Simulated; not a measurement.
# TaW₄: competing structures

Level of theory: DFT PBE, scalar-relativistic, plane waves, PAW. Settings: cutoff 420 eV, Γ-centred meshes spaced at most about 0.3 Å⁻¹, and about 0.25 Å⁻¹ or finer for metals (2π included), Gaussian smearing. No spin polarisation.

Formation energies are uncorrected and refer to the elements' standard structures at the same level.

These are static total energies at zero pressure. Larger cells and other orderings weren't all tried, so the list isn't exhaustive. Spin–orbit coupling, which can matter for Ta and W, is left out.

Invented guesses were relaxed alike, and ends that match in structure were merged. ΔE counts from the first row. Coordination counts all near atoms (those within 1.25 times the shortest distance at each site; a plus sign parts nearer from farther groups). The ends were matched against large subsets of the Crystallography Open Database and the Materials Project, so a missing match doesn't prove that a structure is unreported.

| # | reached from | type and space group | atoms | Å³/atom | coordination | ΔE (meV/atom) | gap on mesh (eV) | in databases |
| --- | --- | --- | --- | --- | --- | --- | --- | --- |
| 1 | Ta and W ordered on bcc sites | R-3m (No. 166) | 5 | 16.5 | Ta 8+6, W 8+6 | 0 | 0.00 | no match |
| 2 | Ta and W ordered on fcc sites | I4/m (No. 87) | 5 | 16.9 | Ta 12, W 12 | 359 | 0.00 | no match |
| 3 | Ta and W ordered on fcc sites | R-3m (No. 166) | 5 | 17.0 | Ta 12, W 12 | 440 | 0.00 | no match |

The lowest: Space group R-3m (No. 166), trigonal, a = 4.533 Å, c = 13.880 Å. Ta has 8 W at 2.78–2.80 Å and 6 W at 3.19 Å; W on its first site has 5 W at 2.74–2.77 Å, 3 Ta at 2.78 Å and 6 W at 3.21–3.22 Å; W on its second site has 7 W at 2.76–2.79 Å, 1 Ta at 2.80 Å, 3 Ta at 3.19 Å and 3 W at 3.21 Å. Its energy over the elements is −0.08 eV/atom. It lies below the elements, which doesn't yet make it stable against other compounds or structures. An observed structure of this formula, if there is one, may be missing.

```cif
data_structure
_symmetry_space_group_name_H-M 'P 1'
_symmetry_Int_Tables_number 1
_cell_length_a 5.3156
_cell_length_b 5.3156
_cell_length_c 5.3156
_cell_angle_alpha 50.476
_cell_angle_beta 50.476
_cell_angle_gamma 50.476
_cell_volume 82.33
loop_
_atom_site_label
_atom_site_type_symbol
_atom_site_fract_x
_atom_site_fract_y
_atom_site_fract_z
_atom_site_occupancy
Ta1 Ta 0.50000 0.50000 0.50000 1
W1 W 0.90112 0.90112 0.90112 1
W2 W 0.09888 0.09888 0.09888 1
W3 W 0.29828 0.29828 0.29828 1
W4 W 0.70172 0.70172 0.70172 1
```

The second: Space group I4/m (No. 87), tetragonal, a = 6.038 Å, c = 4.634 Å. Around Ta lie 4 W at 2.77 Å and 8 W at 2.98 Å; around W lie 3 W at 2.66 Å, 1 Ta at 2.77 Å, 2 Ta at 2.98 Å and 6 W at 2.98–3.08 Å. Counting all near atoms, the first has Ta 8+6, W 8+6 and the second has Ta 12, W 12. Cells relaxed within their symmetry can be saddle points.

```
CELL_PARAMETERS angstrom
-3.01911 3.01911 2.31683
3.01911 -3.01911 2.31683
3.01911 3.01911 -2.31683
ATOMIC_POSITIONS crystal
Ta 0.00000 0.00000 0.00000
W 0.58844 0.79831 0.38675
W 0.41156 0.20169 0.61325
W 0.79831 0.41156 0.20986
W 0.20169 0.58844 0.79014
```

Some candidate types were left out of the draw beforehand, so a known form may be missing.
